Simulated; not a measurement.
Equation of state of chromium, simple cubic

All numbers below come from an electronic-structure code, DFT, PBEsol, plane waves (420 eV) with PAW, scalar-relativistic. (PAW data from PBE, frozen cores regenerated.)

The cell is scaled uniformly from the relaxed one, with fractional coordinates and shape fixed. Energies are extrapolated to zero smearing, pressures are those at the given smearing. Magnetic state: non-magnetic.

```csv
V (Å³/atom),E − E₀ (meV/atom),P (GPa)
10.788,146.4,35.10
11.278,61.6,21.18
11.768,15.2,9.87
12.259,0.1,0.67
12.749,10.3,-6.83
13.239,41.1,-12.97
13.730,88.9,-17.99
```

Question: Fit a third-order Birch-Murnaghan equation.

Answer: V₀ = 12.29 Å³/atom, B₀ = 204 GPa, B₀′ = 4.1.

Timing: 7 timed runs behind this (PBEsol equation of state) took 1.9 to 3.7 s of wall time each (median 2.3 s), on 2 threads of Arm Neoverse V2. The hosts were shared with other jobs. The program was a development build.
